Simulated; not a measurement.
# AlGaAs2: the band gap up the ladder of functionals

An exercise on one series of results from a longer session: the logs are not shown, and one member is left open.

Program: an electronic-structure code. PAW datasets, plane waves. Spin-unpolarised throughout. Whether this structure exists isn't addressed.

## The cell

The cell was relaxed beforehand with r2SCAN.

The symmetry is R3m (No. 160, trigonal); a = 4.013 Å, c = 39.272 Å in the conventional setting, 22.82 Å³ an atom. Around Al lie 4 As at 2.46 Å; around Al lie 4 As at 2.45–2.46 Å; around Ga lie 4 As at 2.46 Å; around Ga lie 4 As at 2.45–2.46 Å; around As lie 4 Al at 2.46 Å.

As a file:

```cif
data_structure
_symmetry_space_group_name_H-M 'R3m:H'
_symmetry_Int_Tables_number 160
_cell_length_a 4.0130
_cell_length_b 4.0130
_cell_length_c 39.2723
_cell_angle_alpha 90.000
_cell_angle_beta 90.000
_cell_angle_gamma 120.000
_cell_volume 547.71
loop_
_atom_site_label
_atom_site_type_symbol
_atom_site_symmetry_multiplicity
_atom_site_Wyckoff_symbol
_atom_site_fract_x
_atom_site_fract_y
_atom_site_fract_z
_atom_site_occupancy
Al1 Al 3 a 0.00000 0.00000 0.00002 1
Al2 Al 3 a 0.66667 0.33333 0.08349 1
Ga1 Ga 3 a 0.33333 0.66667 0.16672 1
Ga2 Ga 3 a 0.00000 0.00000 0.24987 1
As1 As 3 a 0.66667 0.33333 0.02082 1
As2 As 3 a 0.33333 0.66667 0.10413 1
As3 As 3 a 0.00000 0.00000 0.18748 1
As4 As 3 a 0.66667 0.33333 0.27080 1
```

The first run:

input.yaml reads:

```yaml
crystal:
  lattice:
    - [2.0064827372, 1.1584433485, 13.0907613416]
    - [-2.0064827372, 1.1584433485, 13.0907613416]
    - [0.0, -2.3168866969, 13.0907613416]
  atoms:
    - { symbol: Al, position: [0.9999750682, -2.49318e-05, -2.49318e-05] }
    - { symbol: Al, position: [0.249839719, 0.249839719, 0.249839719] }
    - { symbol: Ga, position: [0.4999472904, 0.4999472904, 0.4999472904] }
    - { symbol: Ga, position: [0.7501257926, 0.7501257926, 0.7501257926] }
    - { symbol: As, position: [0.3125166953, 0.3125166953, 0.3125166953] }
    - { symbol: As, position: [0.5625376785, 0.5625376785, 0.5625376785] }
    - { symbol: As, position: [0.8125224084, 0.8125224084, 0.8125224084] }
    - { symbol: As, position: [0.0625353477, 0.0625353477, 0.0625353477] }
kpoints:
  mp_grid: { grid: [8, 8, 8] }
  band_path:
    path:
      - [[0.0, 0.0, 0.0], [-0.5, -0.5, -0.5], [-0.5, -0.1718873641794, -0.8281126358206]]
      - [[-0.1718873641794, 0.1718873641794, -0.5], [-8.947827270811e-17, -2.308362585509e-16, -0.5], [0.0, 0.0, 0.0], [-1.205578203739e-16, 0.3359436820897, -0.3359436820897]]
      - [[-0.3359436820897, -1.789565454162e-16, -0.6640563179103], [-0.5, -1.082775524948e-16, -0.5], [0.0, 0.0, 0.0]]
    npoints: 10
hamiltonian:
  xc: pbe
scf:
  occupations: { method: fermi_dirac, width: 0.02 }
  n_extra_bands: 6
output:
  forces: true
  stress: true
  eigenvalues: true
```

On the command line:

```
$ dft run input.yaml --threads 4 --pin off --max-ram 6451MiB --backend cpu --events-out ev --progress --plain --runs-dir out
```

Steps of the session up to this table: PBE band path; r2SCAN; HSE06 at the same geometry; PBE+SOC at the same geometry; PBE0 at the same geometry.

One table of the session follows, with a row left open; its other results are not shown here.

```
  level  gap (eV)
    PBE      0.99
 r2SCAN      1.48
  HSE06      1.89
PBE+SOC      0.88
   PBE0         ?
```

**Question.** Estimate the row for PBE0.

As computed: gap (eV): 2.50. In the column «gap (eV)» it is the highest.

Meshes: PBE 8×8×8, r2SCAN 8×8×8, HSE06 4×4×4, PBE+SOC 8×8×8, PBE0 4×4×4

Against HSE06, PBE is short by 0.90 eV, at 52 % of it, and r2SCAN 78 %. PBE0 lies 0.61 eV above HSE06, which differs from it by screening the long-range exchange.

Limits of these values: Warnings in the runs' records: stress exchange threshold loose, stress scf threshold loose.

Time and hardware: 5 timed runs behind this (inputs of 8 atoms) took 21 s to 3.8 min of wall time each (median 2.2 min), on 4 threads of Arm Neoverse V2. Among them: PBE band structure, 21 s; r2SCAN single point, 33 s; PBE0 single point, 3.8 min; HSE06 single point, 3.8 min. The times give a sense of scale, and aren't a controlled comparison. The hosts were shared with other jobs. The program was a development build.
